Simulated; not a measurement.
# Formation energy of LaAs (zincblende structure)

Computed with an electronic-structure code (plane waves, PAW, 420 eV cutoff): PBE, scalar-relativistic, no spin polarisation, 10×10×10 k-mesh, Gaussian smearing of 0.05 eV. The datasets are the program's generated set soft_2.

The start was a prototype's sites filled with these elements. The Crystallography Open Database lists the compound in space group Fm-3m (rock salt), so this is a trial structure.

It takes space group F-43m (No. 216, cubic). The conventional cell has a = 6.808 Å, b = 6.808 Å, c = 6.808 Å, α = 90.00°, β = 90.00°, γ = 90.00°. La (site symmetry -43m) is surrounded by 4 As at 2.95 Å. As (site symmetry -43m) is surrounded by 4 La at 2.95 Å. (Shells end 15 % past the nearest neighbour.)

The elements were computed in their standard states with the same datasets, cutoff and functional. Absolute energies hang on the potentials; compare differences alone.

Energy of the relaxed cell (2 atoms, smearing extrapolated to zero): -11108.393 eV. Elements, in eV/atom: La -6250.096, As -4856.136.

Problem. What is the formation energy?

Solution. [-11108.393 − (1 × -6250.096 + 1 × -4856.136)] / 2 = -1.08 eV/atom, or -104 kJ per mole of atoms.

The value is for 0 K, without zero-point energy. A negative value shows stability against the elements alone, not against other compounds or structures.

Bader charges against formal ones: La +1.58 (+3), As −1.58 (−3). The cations give up 53 % of the formal charge; Bader charges stay under formal ones because the anions' density reaches into the cations' basins, the more so the higher the formal charge and the softer the anion.

Formal charges La³⁺, As³⁻ balance and leave closed shells on every ion, so a band insulator is expected, and the gap is 1.45 eV.

Semilocal functionals underestimate band gaps, commonly by a third or more. Scalar-relativistic only: spin–orbit splittings of the heavy atoms' levels are missing.

Cost: the PBE single point behind this (2 atoms in its input) took 20 s (wall time) on 2 threads of Arm Neoverse V2, with a peak memory of 0.43 GiB. Command: `dft run input.yaml --threads 2 --pin off --max-ram 2662MiB --backend cpu --events-out ev --progress --plain --runs-dir out`. The host was shared with other jobs. The program was a development build.
